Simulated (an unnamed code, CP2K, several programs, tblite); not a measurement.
Energy against volume for Sr₂SeO as one 4-atom ordering (P4/mmm) on the rocksalt lattice, at fixed shape and fractional coordinates, computed by several methods (PBE and r2SCAN, where shown, with plane waves in the unnamed code); the cell shown is that of r2SCAN. With free coordinates or axes held, a curve is too stiff, and on another method's shape its minimum isn't the method's own volume. Space group P4/mmm (No. 123), tetragonal; a = 4.132 Å, c = 5.851 Å in the conventional setting, 24.97 Å³ an atom. O has 6 Sr at 2.92–2.93 Å; Sr has 4 Se at 2.92 Å and 2 O at 2.93 Å; Se has 6 Sr at 2.92–2.93 Å; Sr has 4 O at 2.92 Å and 2 Se at 2.93 Å. (Calculated; spin-unpolarised; the phase may be known or hypothetical.) Energies count from each curve's lowest point; fits are third-order Birch-Murnaghan.

```xyz
4
Lattice="4.1316 0.0000 0.0000 0.0000 4.1316 0.0000 0.0000 0.0000 5.8507" Properties=species:S:1:pos:R:3 pbc="T T T"
O     0.0000    0.0000    0.0000
Sr    0.0000    0.0000    2.9254
Se    2.0658    2.0658    2.9254
Sr    2.0658    2.0658    0.0000
```

light PBE (260 eV and a coarse mesh), on the shape of the cell shown:
```tsv
V (Å³/atom)	E (meV/atom)
22.971	82.93
23.969	26.74
24.968	0.00
25.967	34.72
26.966	19.56
27.964	27.44
```
The points scatter about the fit by more than 0.3 meV an atom, since at so low a cutoff the number of plane waves jumps with the volume, so no fit is quoted.

GFN2-xTB (tblite), on the shape of the cell shown, as a cluster of 32 atoms at the zone centre:

| V (Å³/atom) | E (meV/atom) |
| --- | --- |
| 21.972 | 5.60 |
| 23.470 | 0.00 |
| 24.968 | 7.58 |
| 26.466 | 28.70 |
| 27.964 | 60.13 |

This method gives a far smaller gap than DFT in a full basis, or none.
The fit gives a pressure derivative B′ of 0.0, outside the usual 2 to 7: a trait of the method or a rough curve, so no modulus is quoted.

**Question.** r2SCAN, on the shape of its own relaxed cell, gives
```csv
V (Å³/atom),E (meV/atom)
23.470,17.31
24.219,4.04
24.968,0.00
25.717,3.82
26.466,14.35
```
What equilibrium volume and bulk modulus follow?

**Answer.** V₀ = 24.96 Å³ an atom and B₀ = 56 GPa.

PBE, on the shape of its own relaxed cell:
```tsv
V (Å³/atom)	E (meV/atom)
23.803	16.34
24.562	3.90
25.322	0.00
26.082	3.44
26.841	13.12
```
V₀ = 25.33 Å³ an atom and B₀ = 51 GPa.

PBE/DZVP (CP2K), on the shape of the cell shown:
```tsv
V (Å³/atom)	E (meV/atom)
21.972	101.89
23.470	29.01
24.968	0.00
26.466	3.41
27.964	30.58
```
V₀ = 25.52 Å³ an atom and B₀ = 52 GPa.

Spin-orbit coupling is left out.

Wall times, where recorded: PBE single point in the unnamed code (11 runs, 4 atoms), 0.44 to 2.1 s each on 2 threads; r2SCAN single point in the unnamed code (4 runs, 4 atoms), 5 to 5.6 s each on 2 threads. They ran on Arm Neoverse V2. The times give a sense of scale, and aren't a controlled comparison. The hosts were shared, so the times are rough. The unnamed code was a development build.
